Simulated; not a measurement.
Steps from a short run of molecular dynamics on a 2×2×2 supercell (16 atoms) of CdS (rocksalt), relaxed with r2SCAN; forces from PBEsol, 2×2×2 mesh, Fermi-Dirac smearing of 0.190 eV, Langevin thermostat and barostat (NPT), set at 2200 K. Classical nuclei, no spin polarisation; a few dozen steps show the first response, not equilibrium. The structure comes from a prototype and may be hypothetical.

Q: At 30 fs the positions in Å are
```
cell (Å): 0.000 5.464 5.464; 5.464 0.000 5.464; 5.464 5.464 0.000
Cd   0.190  -0.050  -0.100
S    2.763   2.481   2.494
Cd   2.752   2.815   0.116
S    5.210   5.454   2.822
Cd   2.516  -0.130   2.652
S    5.580   2.805   5.199
Cd   5.426   2.698   2.877
S    8.304   5.931   5.275
Cd  -0.023   2.572   2.807
S    2.643   5.486   5.646
Cd   2.780   5.682   2.733
S    5.501   8.171   5.485
Cd   2.929   2.794   5.405
S    5.513   5.324   8.284
Cd   5.503   5.616   5.539
S    8.209   8.115   7.884
```
What are the forces, and how far does the free energy (smearing included) lie above that of step 0, with the atoms on their sites?

A: 104.7 meV an atom; forces in eV/Å:
```
cell (Å), as above: 0.000 5.464 5.464; 5.464 0.000 5.464; 5.464 5.464 0.000
Cd  -1.009   0.127   0.267
S   -0.328   0.679   1.063
Cd   0.199   0.187  -0.920
S    0.711  -0.067  -0.157
Cd   0.381   0.065   0.945
S    0.601   0.404   1.770
Cd  -0.133  -0.239  -1.914
S   -0.155  -2.635  -0.207
Cd   0.228   0.585  -0.036
S    0.709  -0.491  -0.920
Cd  -1.118  -0.979  -0.097
S   -0.622   0.313   0.148
Cd  -0.240   1.661  -0.579
S    0.585  -0.272  -0.787
Cd   0.204  -0.459   0.105
S   -0.013   1.122   1.319
```

Run time: the PBEsol dynamics run behind this (16 atoms in its input) took 4 min (wall time) on 4 threads of Arm Neoverse V1, with a peak memory of 1.4 GiB. The command was `dft run input.yaml --threads 4 --pin off --max-ram 3686MiB --backend cpu --events-out ev --progress --plain --runs-dir out`. The host was shared with other jobs. The program was a development build.
